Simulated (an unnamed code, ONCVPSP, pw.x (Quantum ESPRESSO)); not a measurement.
## From atom to crystal: ONCV potential for Sb

antimony (Sb), optimised norm-conserving Vanderbilt (ONCV), made with ONCVPSP 4.0.1 (PBE, scalar-relativistic). Core [Kr] 4d10, reference 5s2 5p3. Waves: 5s: rc 1.95 bohr, ncon 4, nbas 7, qcut 3.4 1/bohr, 2 projectors, debl 2.9 Ha; 5p: rc 1.95 bohr, ncon 3, nbas 6, qcut 4.5 1/bohr, local; d scattering state at 0.11 Ha: rc 2.60 bohr, ncon 4, nbas 9, qcut 3.2 1/bohr, 1 projector. Local part: the p channel. Core correction: Teter function, fcfact 2.75, rcfact 1.75.

Atomic tests: cutoffs needed: 11 Ha and 27 Ha (the cutoffs (Ha) at which the residual kinetic energy of the hardest occupied pseudo-wave falls to 1 and 0.1 mHa per electron); ghost test: no bound ghost flagged; no localised positive-energy state flagged; largest excitation error: -776 meV (all-electron minus pseudo) for 5s2 5p0, out of 4 test configurations.

Crystal test: fcc Sb in pw.x 7.5, no spin, 12³ k-points, Fermi–Dirac smearing 0.01 Ry, cutoffs 65/260 Ry. The reference is all-electron LAPW (unnamed code) with the same functional, mesh and smearing; V0 and B0 come from Birch–Murnaghan fits to the pressures at five volumes. Errors are pseudo minus all-electron; Δ is the rms difference of the E(V) curves that follow from these fits, minima aligned, over ±6 % about the mean V0. Mesh and smearing are coarse, so the numbers serve the comparison and aren't converged zero-temperature values; the lattice is a test structure that the element need not adopt.

```csv
V (Å³/atom),P all-electron (GPa),P pseudo (GPa)
26.216,3.31,6.88
26.906,1.55,4.80
27.596,-0.00,2.97
28.286,-1.35,1.37
28.976,-2.54,-0.04
```

All-electron: a0 = 4.797 Å (V0 = 27.60 Å³/atom), B0 = 57.8 GPa.

Pseudopotential: mean pressure error (GPa): +3.00; a0 (Å): 4.874; a0 error (%): +1.62; B0 error (%): -3.8; Δ (meV/atom): 16.9. This is a poor potential for the solid.

At the middle volume, how do free energy and pressure move when the wave cutoff is lowered (ecutrho kept at four times it)?

```tsv
cutoff (Ry)	shift of F (meV/atom)	shift of P (GPa)
29	+31.5	-0.09
39	+27.3	-0.11
52	+8.0	-0.20
```

The run at the middle volume (72 k-points, 6 iterations) took about 5.9 s on one core of a shared host (AMD EPYC 9R45 96-Core Processor, 96 threads, 376 GiB, load 34).
